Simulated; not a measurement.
# BeS: the band gap up the ladder of functionals

One table from this session's results is given with a row withheld; the runs are named, their logs left out.

Program: an electronic-structure code. PAW datasets, plane waves. (Calculated; spin-unpolarised; the phase may be known or hypothetical.)

## The cell

The cell was relaxed beforehand with r2SCAN.

In-plane lattice: a = 3.449 Å, b = 3.449 Å, γ = 120.0°; thickness between the outer nuclei 0.00 Å. Be has 3 S at 1.99 Å; S has 3 Be at 1.99 Å.

As a file:

```xyz
2
Lattice="3.4487 0.0000 0.0000 -1.7244 2.9867 0.0000 0.0000 0.0000 24.6000" Properties=species:S:1:pos:R:3 pbc="T T F"
Be    0.0000    1.9911    8.2000
S     1.7244    0.9956    8.2000
```
Periodic in the plane only; c spans the vacuum.

Set-up of the first run:

File input.yaml:

```yaml
crystal:
  lattice:
    - [3.4487429761, 0.0, 0.0]
    - [-1.724371488, 2.9866990284, 0.0]
    - [0.0, 0.0, 24.6]
  atoms:
    - { symbol: Be, position: [0.3333333333, 0.6666666667, 0.3333333333] }
    - { symbol: S, position: [0.6666666667, 0.3333333333, 0.3333333333] }
  periodic: [true, true, false]
kpoints:
  mp_grid: { grid: [12, 12, 1] }
  band_path:
    path:
      - [0, 0, 0]
      - [0.5, 0, 0]
      - [0.3333333333333, 0.3333333333333, 0]
      - [0, 0, 0]
    npoints: 10
hamiltonian:
  xc: pbe
scf:
  occupations: { method: fermi_dirac, width: 0.02 }
  n_extra_bands: 4
output:
  forces: true
  stress: true
  eigenvalues: true
```

On the command line:

```bash
$ dft run input.yaml --threads 2 --pin off --max-ram 20275MiB --backend cpu --events-out ev --progress --plain --runs-dir out
```

Steps of the session up to this table: PBE band path; r2SCAN at the same geometry; HSE06 at the same geometry; PBE0; LDA at the same geometry; r2SCANh; Single point with LC-ωPBE.

One of the session's tables, all rows but one given; the rest of the session is left out.

| level | gap (eV) |
| --- | --- |
| PBE | 4.48 |
| r2SCAN | 5.06 |
| HSE06 | ? |
| PBE0 | 6.35 |
| LDA | 4.29 |
| r2SCANh | 5.71 |
| LC-ωPBE | 10.27 |

Estimate the missing values for HSE06.

As computed: gap (eV): 5.60. In the column «gap (eV)» it lies between r2SCAN (5.06) and r2SCANh (5.71).

Meshes: PBE 12×12×1, r2SCAN 12×12×1, HSE06 6×6×1, PBE0 6×6×1, LDA 12×12×1, r2SCANh 6×6×1, LC-ωPBE 6×6×1.

LDA gives the least gap, 4.29 eV, and LC-ωPBE the largest, 10.27 eV. Against HSE06, PBE is short by 1.12 eV, at 80 % of it, and r2SCAN 90 %. PBE0 lies 0.75 eV above HSE06, which differs from it by screening the long-range exchange.

Caveats from the session: Warnings in the runs' records: stress exchange threshold loose, stress scf threshold loose.

Wall-clock times with 2 atoms in the input: LDA single point, 2.2 s on 2 threads; PBE band structure, 3.1 s on 2 threads; r2SCAN single point, 5.5 s on 2 threads; LC-wPBE single point, 29 s on one NVIDIA H100 GPU, with 2 threads; PBE0 single point, 45 s on one NVIDIA H100 GPU, with 2 threads; HSE06 single point, 46 s on one NVIDIA H100 GPU, with 2 threads; r2SCANh single point, 54 s on one NVIDIA H100 GPU, with 2 threads. They ran on 2 threads of AMD EPYC 7R13 (Zen 3), plus one NVIDIA H100 GPU for 4 of the runs. Each time covers all that its run computed. The hosts were shared with other jobs. The program was a development build.
